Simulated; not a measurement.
# Pb, hcp: geometry optimisation

Level of theory: DFT, BLYP, plane waves (420 eV) with PAW, scalar-relativistic. (PAW data from PBE, frozen cores regenerated.)

k-point mesh 10×10×6, Fermi-Dirac smearing 0.1 eV, no spin polarisation. Cell and atoms relax.

Starting structure:

```xyz
2
Lattice="3.5005 0.0000 0.0000 -1.7503 3.0315 0.0000 0.0000 0.0000 5.7164" Properties=species:S:1:pos:R:3 pbc="T T T"
Pb    0.0000    2.0210    1.4291
Pb    1.7503    1.0105    4.2873
```

What cell does the relaxation end in?

P6_3/mmc with a = 3.652 Å, c = 6.022 Å (c/a = 1.649); 34.78 Å³ per atom against 30.33 at the start (14.7 %).

How much energy does the relaxation gain?

70.8 meV per atom.

Path of the relaxation (the plane waves are chosen anew near the end, which can shift the energy a little):

| step | E − E(final) (meV/atom) | V (Å³/atom) | P (GPa) | max force (eV/Å) |
| --- | --- | --- | --- | --- |
| 0 | 70.83 | 30.331 | 5.80 | 0.000 |
| 1 | 0.63 | 34.699 | 0.05 | 0.000 |
| 2 | 0.58 | 34.748 | 0.01 | 0.000 |
| 3 | 0.55 | 34.782 | -0.02 | 0.000 |
| 4 | 0.00 | 34.782 | -0.02 | 0.000 |

Time and hardware: the BLYP relaxation behind this (2 atoms in its input) needed 7.2 s (wall time) on 2 threads of Arm Neoverse V1. The host was shared, so the time is rough. The program was a development build.
